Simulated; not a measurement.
# The perfect (9,0) GaN nanotube, part 2 of 3

Wanted: the relaxed geometry and the bands of the (9,0) GaN nanotube.

DFT PBE, plane waves, PAW; relaxation of a wire's period (the session's first sound run).

So far: Set-up; Relaxing the period.

### Step 2. Relaxing the period (continued)

The steps of the relaxation:

```
step  energy less that of the first step (eV)  largest force component (eV/Å)  pressure (GPa)  volume (Å³)
   1                                   0.0000                          0.5446            1.01      1404.83
   2                                  -0.5743                          0.1239            0.39      1403.16
   3                                  -0.6112                          0.0142           -0.10      1401.81
   4                                  -0.6126                          0.0049            0.01      1401.25
  5*                                  -0.6099                          0.0048            0.00      1401.25
```

Relaxation steps marked * repeat the geometry before them on a plane-wave basis chosen anew for their cell, so energy and pressure can jump there.

The run keeps the 4 symmetry operations that it works with, so distortions that break them were not tested.

```
cell as run  before  after  change
      c (Å)   5.550  5.536  -0.3 %
```

The atoms that moved most (Å, along periodic axes as changes of fractional coordinates times the final cell, across vacuum about the mean position):

```
atom      dx      dy     dz  length
 N18   0.134   0.000  0.004   0.134
 N28  -0.134   0.000  0.004   0.134
 N35   0.125   0.045  0.004   0.133
 N36   0.125  -0.045  0.004   0.133
 N10  -0.125   0.045  0.004   0.133
 N11  -0.125  -0.045  0.004   0.133
 N30  -0.101  -0.084  0.004   0.131
 N29  -0.101   0.084  0.004   0.131
```

The relaxed structure:

```xyz
36
Lattice="15.9800 0.0000 0.0000 0.0000 15.8400 0.0000 0.0000 0.0000 5.5359" Properties=species:S:1:pos:R:3
Ga    3.6670    9.4925   -0.0039
Ga    3.6670    6.3475   -0.0039
Ga    5.6905   11.9005   -0.0040
Ga    5.6905    3.9395   -0.0040
Ga    8.7883   12.4460   -0.0040
Ga    8.7883    3.3940   -0.0040
Ga   11.5130   10.8748   -0.0039
Ga   11.5130    4.9652   -0.0039
Ga   12.5907    7.9200   -0.0039
N     3.5516    9.5346    1.8493
N     3.5516    6.3054    1.8493
N     5.6291   12.0070    1.8492
N     5.6291    3.8330    1.8492
N     8.8095   12.5669    1.8492
N     8.8095    3.2731    1.8492
N    11.6072   10.9539    1.8492
N    11.6072    4.8861    1.8492
N    12.7137    7.9200    1.8493
Ga    3.3889    7.9200    2.7640
Ga    4.4666   10.8748    2.7640
Ga    4.4666    4.9652    2.7640
Ga    7.1913   12.4460    2.7640
Ga    7.1913    3.3940    2.7640
Ga   10.2891   11.9005    2.7640
Ga   10.2891    3.9395    2.7640
Ga   12.3126    9.4925    2.7640
Ga   12.3126    6.3475    2.7640
N     3.2659    7.9200    4.6172
N     4.3725   10.9539    4.6172
N     4.3725    4.8861    4.6172
N     7.1701   12.5669    4.6171
N     7.1701    3.2731    4.6171
N    10.3505   12.0070    4.6171
N    10.3505    3.8330    4.6171
N    12.4281    9.5346    4.6172
N    12.4281    6.3054    4.6172
```

This step gave:

- cell length along the wire: 5.536 Å

The cell's length comes to 5.536 Å with spin left out.

### Step 3. Bands of the perfect wire

This step: DFT PBE, plane waves, PAW; bands of a perfect wire.

At the relaxed period the bands are computed along the axis; those that cross an energy going forward count the channels that a perfect wire would open there.

Input file input.yaml:

```yaml
crystal:
  lattice:
    - [15.98, 0.0, 0.0]
    - [0.0, 15.84, 0.0]
    - [0.0, 0.0, 5.5358576655]
  atoms:
    - { symbol: Ga, position: [0.229476307, 0.599273439, 0.9992918] }
    - { symbol: Ga, position: [0.229476307, 0.400726561, 0.9992918] }
    - { symbol: Ga, position: [0.356101533, 0.751293851, 0.999286458] }
    - { symbol: Ga, position: [0.356101533, 0.248706149, 0.999286458] }
    - { symbol: Ga, position: [0.549955031, 0.785734202, 0.999282508] }
    - { symbol: Ga, position: [0.549955031, 0.214265798, 0.999282508] }
    - { symbol: Ga, position: [0.720464955, 0.686540563, 0.999288448] }
    - { symbol: Ga, position: [0.720464955, 0.313459437, 0.999288448] }
    - { symbol: Ga, position: [0.787904972, 0.5, 0.999290017] }
    - { symbol: "N", position: [0.222250699, 0.601932377, 0.334050838] }
    - { symbol: "N", position: [0.222250699, 0.398067623, 0.334050838] }
    - { symbol: "N", position: [0.352259638, 0.758017988, 0.334043546] }
    - { symbol: "N", position: [0.352259638, 0.241982012, 0.334043546] }
    - { symbol: "N", position: [0.551285551, 0.793362458, 0.334036635] }
    - { symbol: "N", position: [0.551285551, 0.206637542, 0.334036635] }
    - { symbol: "N", position: [0.726356436, 0.691532715, 0.334045967] }
    - { symbol: "N", position: [0.726356436, 0.308467285, 0.334045967] }
    - { symbol: "N", position: [0.795601603, 0.5, 0.334057579] }
    - { symbol: Ga, position: [0.21207163, 0.5, 0.499290017] }
    - { symbol: Ga, position: [0.279511647, 0.686540563, 0.499288448] }
    - { symbol: Ga, position: [0.279511647, 0.313459437, 0.499288448] }
    - { symbol: Ga, position: [0.450021572, 0.785734202, 0.499282508] }
    - { symbol: Ga, position: [0.450021572, 0.214265798, 0.499282508] }
    - { symbol: Ga, position: [0.643875069, 0.751293851, 0.499286458] }
    - { symbol: Ga, position: [0.643875069, 0.248706149, 0.499286458] }
    - { symbol: Ga, position: [0.770500296, 0.599273439, 0.4992918] }
    - { symbol: Ga, position: [0.770500296, 0.400726561, 0.4992918] }
    - { symbol: "N", position: [0.204375, 0.5, 0.834057579] }
    - { symbol: "N", position: [0.273620166, 0.691532715, 0.834045967] }
    - { symbol: "N", position: [0.273620166, 0.308467285, 0.834045967] }
    - { symbol: "N", position: [0.448691051, 0.793362458, 0.834036635] }
    - { symbol: "N", position: [0.448691051, 0.206637542, 0.834036635] }
    - { symbol: "N", position: [0.647716964, 0.758017988, 0.834043546] }
    - { symbol: "N", position: [0.647716964, 0.241982012, 0.834043546] }
    - { symbol: "N", position: [0.777725903, 0.601932377, 0.834050838] }
    - { symbol: "N", position: [0.777725903, 0.398067623, 0.834050838] }
kpoints:
  mp_grid: { grid: [1, 1, 15] }
  band_path: { path: ["Γ", Z], npoints: 90 }
scf:
  occupations: { method: fermi_dirac, width: 0.05 }
hamiltonian:
  xc: pbe
output:
  dos: { e_range: [-5, 4] }
  write_potential: true
  write_density: true
  volumetric_format: npy
```

Run with:

```bash
$ dft run input.yaml --threads 4 --pin off --max-ram 16384MiB --backend cpu --events-out ev --progress --plain --runs-dir out
```

Numbers of over 12 decimals in the logs are rounded to 6 here.

Output:

```text
[...]
Crystal: 36 atoms, lattice volume = 1401.254 Å³
Basis set: ecut = 420 eV, 27415 PW (Γ)
Bands: 198, of which v1, the nominal top of the filled ones, is band 162 counted from 1 (161 counted from 0)
Symmetry: 4 space group operations
[...]
k-points: 8 of 15 (time reversal used)
[...]
SCF iter   1: F=—  HF=-75007.965447 eV  |F-HF|=—  |Δ(HF+E_count)|=         —  Δρ=2.02e-3  dr2=5.52e-2  ethr=1.77e-3  ⟨swp⟩=6.1  Hψ=6519  notcnv=0  defer=42
[...]
SCF iter   9: F=-75008.000979 eV  HF=-75008.000979 eV  |F-HF|=7.20e-9  |Δ(HF+E_count)|=   1.29e-8  Δρ=6.78e-7  dr2=5.99e-9  ethr=3.09e-11  ⟨swp⟩=11.5  Hψ=5305  notcnv=0
SCF 1 converged in 9 iterations: F = -75008.000979 eV  dr2 = 5.99e-9
[...]
NSCF: frozen V_eff on 91 k-points
WARN: The output density's exchange-correlation potential varies sharply where the density is thin. Do not read a vacuum level from v_tot or v_xc, or from such a field of the output density. On a cell that repeats whose density bears no net charge and no dipole along the vacuum's axis use v_es (v_loc + v_h of the components); under efield.dipole_correction with no amplitude use v_es + v_field, which holds any externa [...]
SCF converged after 9 iterations
Free energy (F): -75008.000979 eV
[...]
Internal energy: -75008.000979 eV  (E = F + TS)
E sigma→0 (E₀):  -75008.000979 eV
Fermi energy:    -0.052955 eV
[...]
--- Band table (eV; the first three rows and the last of 8) ---
  k-point 0: bands = [... 158 lower, -1.1999, -1.1986, -1.0751, -1.0726, 0.8813, 1.5872, 1.5925, 2.4898, ... 32 higher]
  k-point 1: bands = [... 158 lower, -1.2030, -1.2017, -1.0913, -1.0889, 0.9704, 1.6405, 1.6459, 2.5067, ... 32 higher]
  k-point 2: bands = [... 158 lower, -1.2127, -1.2113, -1.1389, -1.1366, 1.1938, 1.7908, 1.7963, 2.5614, ... 32 higher]
  k-point 7: bands = [... 158 lower, -1.4274, -1.4228, -1.3751, -1.3713, 2.6824, 2.9409, 3.2006, 3.2081, ... 32 higher]
```

Wall time 17 min (4 threads of Arm Neoverse V1, shared host); peak memory 14 GiB; 69 min of CPU time.

Numbers from this step:

```yaml
band_gap: 1.954 eV
```

The electronic bands at the labelled points (eV, zero at the Fermi level; v1 is the highest filled band, c1 the lowest empty one):

```
  point     v4     v3     v2     v1    c1    c2    c3    c4
      Γ  -1.15  -1.15  -1.02  -1.02  0.93  1.64  1.65  2.54
halfway  -1.24  -1.23  -1.19  -1.19  1.76  2.27  2.28  2.83
      Z  -1.35  -1.35  -1.34  -1.34  2.87  2.87  3.40  3.40
```

The gap is 1.95 eV, with spin left out.

On this path the gap is direct, 1.95 eV, with the valence top at Γ and the conduction bottom at Γ.

### Step 4. Strain along the wire, period over the relaxed period 0.96, k-mesh 1×1×12

This step: DFT PBE, plane waves, PAW; relaxation at a fixed period.

The period is set to 0.96 times the relaxed one and the atoms relax within it: strain changes bond lengths and angles, which shifts the bands against each other. Against the first PBE run of this kind, the mesh along the wire has 12 points against 15.

The cell differs from the one that the last finished run ended in (c 5.536 → 5.314 Å).

Edit input.yaml of step 3 so:

```diff
@@ -4,3 +4,3 @@
     - [0.0, 15.84, 0.0]
-    - [0.0, 0.0, 5.5358576655]
+    - [0.0, 0.0, 5.3144233589]
   atoms:
@@ -43,3 +43,3 @@
 kpoints:
-  mp_grid: { grid: [1, 1, 15] }
+  mp_grid: { grid: [1, 1, 12] }
   band_path: { path: ["Γ", Z], npoints: 90 }
@@ -49,6 +49,6 @@
   xc: pbe
+relax:
+  max_steps: 40
+  f_tol: 0.02
 output:
-  dos: { e_range: [-5, 4] }
-  write_potential: true
-  write_density: true
-  volumetric_format: npy
+  stress: true
```

Output:

```text
Warning: output.stress: scf.convergence.dr2_threshold = 1e-7 eV (the SCF's general default) is looser than the 3.6e-9 eV advised for a printed stress (1e-10 eV for each atom of the cell: 36). What an SCF threshold leaves in a stress goes as its square root, and in the free energy as the threshold itself, and one threshold admits the most on a small cell: [figures from the program's tests cut] Every solve of this run  [...]
[...]
Crystal: 36 atoms, lattice volume = 1345.204 Å³
Basis set: ecut = 420 eV, 26273 PW (Γ), exchange–correlation on 216×216×72 points (8 copies of the dense FFT grid, shifted against one another)
Bands: 198, of which v1, the nominal top of the filled ones, is band 162 counted from 1 (161 counted from 0)
Symmetry: 4 space group operations
[...]
k-points: 7 of 12 (time reversal used)
[...]
SCF iter   1: F=—  HF=-75006.579607 eV  |F-HF|=—  |Δ(HF+E_count)|=         —  Δρ=1.91e-3  dr2=3.99e-2  ethr=1.77e-3  ⟨swp⟩=6.1  Hψ=5681  notcnv=0  defer=75
[...]
SCF iter   6: F=-75006.619202 eV  HF=-75006.619202 eV  |F-HF|=1.24e-7  |Δ(HF+E_count)|=   8.37e-6  Δρ=1.11e-5  dr2=1.97e-6  ethr=2.53e-9  ⟨swp⟩=2.0  Hψ=4663  notcnv=0
SCF 1 converged in 6 iterations: F = -75006.619202 eV  dr2 = 1.97e-6
[...]
relax step   1: F+E_penalty+E_count = -75006.61920202 eV  Δ(F+E_penalty+E_count) = +0.000e0 eV  max|allowed force component| = 9.324e-1 eV/Å  Δτ_max = 0.0000 Å  (6 SCF iters, dr2 threshold 1.00e-5 eV, accepted)
[...]
SCF iter   6: F=-75007.003072 eV  HF=-75007.003083 eV  |F-HF|=1.15e-5  |Δ(HF+E_count)|=   3.94e-5  Δρ=2.92e-5  dr2=7.25e-6  ethr=1.68e-8  ⟨swp⟩=4.0  Hψ=4667  notcnv=0
SCF 2 converged in 6 iterations: F = -75007.003072 eV  dr2 = 7.25e-6
[...]
relax step   2: F+E_penalty+E_count = -75007.00307162 eV  Δ(F+E_penalty+E_count) = -3.839e-1 eV  max|allowed force component| = 5.929e-1 eV/Å  Δτ_max = 0.0564 Å  (6 SCF iters, dr2 threshold 5.43e-5 eV, accepted)
SCF iter   1: F=—  HF=-75007.287602 eV  |F-HF|=—  |Δ(HF+E_count)|=         —  Δρ=4.19e-3  dr2=3.10e-1  ethr=6.14e-4  ⟨swp⟩=3.9  Hψ=3073  notcnv=0  defer=195
[...]
SCF iter   6: F=-75007.203838 eV  HF=-75007.203844 eV  |F-HF|=6.41e-6  |Δ(HF+E_count)|=   1.88e-5  Δρ=2.35e-5  dr2=5.13e-6  ethr=6.78e-9  ⟨swp⟩=4.0  Hψ=4777  notcnv=0
SCF 3 converged in 6 iterations: F = -75007.203838 eV  dr2 = 5.13e-6
[...]
relax step   3: F+E_penalty+E_count = -75007.20383792 eV  Δ(F+E_penalty+E_count) = -2.008e-1 eV  max|allowed force component| = 3.536e-2 eV/Å  Δτ_max = 0.0476 Å  (6 SCF iters, dr2 threshold 2.20e-5 eV, accepted)
SCF iter   1: F=—  HF=-75007.210864 eV  |F-HF|=—  |Δ(HF+E_count)|=         —  Δρ=8.13e-4  dr2=1.81e-2  ethr=3.72e-5  ⟨swp⟩=2.6  Hψ=2924  notcnv=0  defer=195
[...]
SCF iter   7: F=-75007.206268 eV  HF=-75007.206268 eV  |F-HF|=5.41e-9  |Δ(HF+E_count)|=   1.48e-7  Δρ=1.77e-6  dr2=3.94e-8  ethr=3.09e-11  ⟨swp⟩=3.0  Hψ=5939  notcnv=0
SCF 4 converged in 7 iterations: F = -75007.206268 eV  dr2 = 3.94e-8
relax step   4: F+E_penalty+E_count = -75007.20626789 eV  Δ(F+E_penalty+E_count) = -2.430e-3 eV  max|allowed force component| = 9.801e-3 eV/Å  Δτ_max = 0.0125 Å  (7 SCF iters, accepted)
[...]
the band table was solved once a step of the walk had ended and its energy, with any forces and stress, was formed, with the checks that follow a solve (6449 applications of the Hamiltonian). They found nothing against the state; the energy, forces and stress were not computed again (output.eigenvalues in the input reference)
[...]
SCF converged after 7 iterations
Free energy (F): -75007.206268 eV
[...]
Internal energy: -75007.206268 eV  (E = F + TS)
E sigma→0 (E₀):  -75007.206268 eV
Fermi energy:    0.161789 eV
[...]
--- Forces (eV/Å), atoms counted from 1 ---
  atom   1  Ga    -0.00824582     0.00289957    -0.00947108
  atom   2  Ga    -0.00824582    -0.00289957    -0.00947108
  atom   3  Ga    -0.00435613     0.00743235    -0.00938965
  atom   4  Ga    -0.00435613    -0.00743235    -0.00938965
  atom   5  Ga     0.00161619     0.00828133    -0.00949095
  atom   6  Ga     0.00161619    -0.00828133    -0.00949095
  atom   7  Ga     0.00658195     0.00548222    -0.00980017
  atom   8  Ga     0.00658195    -0.00548222    -0.00980017
  atom   9  Ga     0.00851707     0.00000000    -0.00939847
  atom  10  N      0.00880814    -0.00332334     0.00935981
  atom  11  N      0.00880814     0.00332334     0.00935981
  atom  12  N      0.00416182    -0.00850093     0.00957143
  atom  13  N      0.00416182     0.00850093     0.00957143
  atom  14  N     -0.00129270    -0.00921642     0.00942995
  atom  15  N     -0.00129270     0.00921642     0.00942995
  atom  16  N     -0.00699577    -0.00630520     0.00972819
  atom  17  N     -0.00699577     0.00630520     0.00972819
  atom  18  N     -0.00922190     0.00000000     0.00953567
  atom  19  Ga    -0.00851707     0.00000000    -0.00939847
  atom  20  Ga    -0.00658195     0.00548222    -0.00980017
  atom  21  Ga    -0.00658195    -0.00548222    -0.00980017
  atom  22  Ga    -0.00161619     0.00828133    -0.00949095
  atom  23  Ga    -0.00161619    -0.00828133    -0.00949095
  atom  24  Ga     0.00435613     0.00743235    -0.00938965
  atom  25  Ga     0.00435613    -0.00743235    -0.00938965
  atom  26  Ga     0.00824582     0.00289957    -0.00947108
  atom  27  Ga     0.00824582    -0.00289957    -0.00947108
  atom  28  N      0.00922190     0.00000000     0.00953567
  atom  29  N      0.00699577    -0.00630520     0.00972819
  atom  30  N      0.00699577     0.00630520     0.00972819
  atom  31  N      0.00129270    -0.00921642     0.00942995
  atom  32  N      0.00129270     0.00921642     0.00942995
  atom  33  N     -0.00416182    -0.00850093     0.00957143
  atom  34  N     -0.00416182     0.00850093     0.00957143
  atom  35  N     -0.00880814    -0.00332334     0.00935981
  atom  36  N     -0.00880814     0.00332334     0.00935981
  max |Σ_I F_I| component: 2.45e-5 eV/Å
--- Stress (GPa, compression-positive) ---
       -0.009745       0.000000       0.000000
        0.000000      -0.008318       0.000000
        0.000000       0.000000       4.489661
  P = ⅓ Tr σ = 1.4905 GPa (14.905 kbar)
--- Band table (eV; the first three rows and the last of 7) ---
  k-point 0: bands = [... 158 lower, -1.0661, -0.9362, -0.9325, -0.8723, 1.1520, 1.8662, 1.8730, 2.7606, ... 32 higher]
  k-point 1: bands = [... 158 lower, -1.1087, -1.0469, -0.9617, -0.9581, 1.2850, 1.9453, 1.9521, 2.7887, ... 32 higher]
  k-point 2: bands = [... 158 lower, -1.1233, -1.1215, -1.0365, -1.0334, 1.5904, 2.1620, 2.1690, 2.8818, ... 32 higher]
  k-point 6: bands = [... 158 lower, -1.3033, -1.3033, -1.2982, -1.2982, 2.9920, 2.9920, 3.5365, 3.5365, ... 32 higher]
--- Relaxed structure (4 steps of the walk, 4 accepted, 0 SCFs on fresh bases) ---
  F+E_penalty+E_count = -75007.20626789 eV   max|allowed force component| = 9.801e-3 eV/Å
  atoms:
    - { symbol: Ga, position: [0.224527, 0.601012, 0.994536] }
    - { symbol: Ga, position: [0.224527, 0.398988, 0.994536] }
    - { symbol: Ga, position: [0.353537, 0.755598, 0.994526] }
    - { symbol: Ga, position: [0.353537, 0.244402, 0.994526] }
    - { symbol: Ga, position: [0.550840, 0.790594, 0.994521] }
    - { symbol: Ga, position: [0.550840, 0.209406, 0.994521] }
    - { symbol: Ga, position: [0.724446, 0.689776, 0.994525] }
    - { symbol: Ga, position: [0.724446, 0.310224, 0.994525] }
    - { symbol: Ga, position: [0.793206, 0.5, 0.994544] }
    - { symbol: N, position: [0.215996, 0.604164, 0.338816] }
    - { symbol: N, position: [0.215996, 0.395836, 0.338816] }
    - { symbol: N, position: [0.349016, 0.763528, 0.338798] }
    - { symbol: N, position: [0.349016, 0.236472, 0.338798] }
    - { symbol: N, position: [0.552401, 0.799572, 0.338790] }
    - { symbol: N, position: [0.552401, 0.200428, 0.338790] }
    - { symbol: N, position: [0.731379, 0.695663, 0.338801] }
    - { symbol: N, position: [0.731379, 0.304337, 0.338801] }
    - { symbol: N, position: [0.802325, 0.5, 0.338830] }
    - { symbol: Ga, position: [0.206771, 0.5, 0.494544] }
    - { symbol: Ga, position: [0.275530, 0.689776, 0.494525] }
    - { symbol: Ga, position: [0.275530, 0.310224, 0.494525] }
    - { symbol: Ga, position: [0.449137, 0.790594, 0.494521] }
    - { symbol: Ga, position: [0.449137, 0.209406, 0.494521] }
    - { symbol: Ga, position: [0.646440, 0.755598, 0.494526] }
    - { symbol: Ga, position: [0.646440, 0.244402, 0.494526] }
    - { symbol: Ga, position: [0.775449, 0.601012, 0.494536] }
    - { symbol: Ga, position: [0.775449, 0.398988, 0.494536] }
    - { symbol: N, position: [0.197652, 0.5, 0.838830] }
    - { symbol: N, position: [0.268597, 0.695663, 0.838801] }
    - { symbol: N, position: [0.268597, 0.304337, 0.838801] }
    - { symbol: N, position: [0.447575, 0.799572, 0.838790] }
    - { symbol: N, position: [0.447575, 0.200428, 0.838790] }
    - { symbol: N, position: [0.650961, 0.763528, 0.838798] }
    - { symbol: N, position: [0.650961, 0.236472, 0.838798] }
    - { symbol: N, position: [0.783980, 0.604164, 0.838816] }
    - { symbol: N, position: [0.783980, 0.395836, 0.838816] }
```

It took 19 min on 4 threads; peak memory 14 GiB.

Step by step:

```
step  energy less that of the first step (eV)  largest force component (eV/Å)
   1                                   0.0000                          0.9324
   2                                  -0.3839                          0.5929
   3                                  -0.5846                          0.0354
   4                                  -0.5871                          0.0098
```

Forces are held to the 4 operations that the run works with; a distortion that breaks them can't arise in this run.

The atoms that moved most (Å):

```
atom      dx      dy     dz  length
 N28  -0.107   0.000  0.025   0.110
 N18   0.107   0.000  0.025   0.110
 N36   0.100  -0.035  0.025   0.109
 N35   0.100   0.035  0.025   0.109
 N11  -0.100  -0.035  0.025   0.109
 N10  -0.100   0.035  0.025   0.109
 N17   0.080  -0.065  0.025   0.107
 N16   0.080   0.065  0.025   0.107
```

Final coordinates:

```xyz
36
Lattice="15.9800 0.0000 0.0000 0.0000 15.8400 0.0000 0.0000 0.0000 5.3144" Properties=species:S:1:pos:R:3
Ga    3.5879    9.5200    5.2854
Ga    3.5879    6.3200    5.2854
Ga    5.6495   11.9687    5.2853
Ga    5.6495    3.8713    5.2853
Ga    8.8024   12.5230    5.2853
Ga    8.8024    3.3170    5.2853
Ga   11.5767   10.9260    5.2853
Ga   11.5767    4.9140    5.2853
Ga   12.6754    7.9200    5.2854
N     3.4516    9.5700    1.8006
N     3.4516    6.2700    1.8006
N     5.5773   12.0943    1.8005
N     5.5773    3.7457    1.8005
N     8.8274   12.6652    1.8005
N     8.8274    3.1748    1.8005
N    11.6874   11.0193    1.8005
N    11.6874    4.8207    1.8005
N    12.8211    7.9200    1.8007
Ga    3.3042    7.9200    2.6282
Ga    4.4030   10.9260    2.6281
Ga    4.4030    4.9140    2.6281
Ga    7.1772   12.5230    2.6281
Ga    7.1772    3.3170    2.6281
Ga   10.3301   11.9687    2.6281
Ga   10.3301    3.8713    2.6281
Ga   12.3917    9.5200    2.6282
Ga   12.3917    6.3200    2.6282
N     3.1585    7.9200    4.4579
N     4.2922   11.0193    4.4577
N     4.2922    4.8207    4.4577
N     7.1523   12.6652    4.4577
N     7.1523    3.1748    4.4577
N    10.4024   12.0943    4.4577
N    10.4024    3.7457    4.4577
N    12.5280    9.5700    4.4578
N    12.5280    6.2700    4.4578
```

This step gave:

| Property | Result |
| --- | --- |
| band gap | 2.024 eV |

Electronic bands along the path, in eV, zero at the Fermi level; v1 is the highest filled band, c1 the lowest empty one:

```
  point     v4     v3     v2     v1    c1    c2    c3    c4
      Γ  -1.23  -1.10  -1.09  -1.03  0.99  1.70  1.71  2.60
halfway  -1.32  -1.31  -1.31  -1.31  1.79  2.31  2.32  2.90
      Z  -1.47  -1.47  -1.46  -1.46  2.83  2.83  3.37  3.37
```

The gap is 2.02 eV, against 1.95 eV under PBE at the relaxed period.

(Continued in part 3 of 3.)

[Logs are printed without paths, hosts, clocks, repeated set-up lines and the standing remarks that a program may print on its own settings, such as how far it seeks lower states.]

[Hosts, paths, dates, database ids (printed as entryN), source tags and the programs' standing remarks are cut or masked in the printed files.]
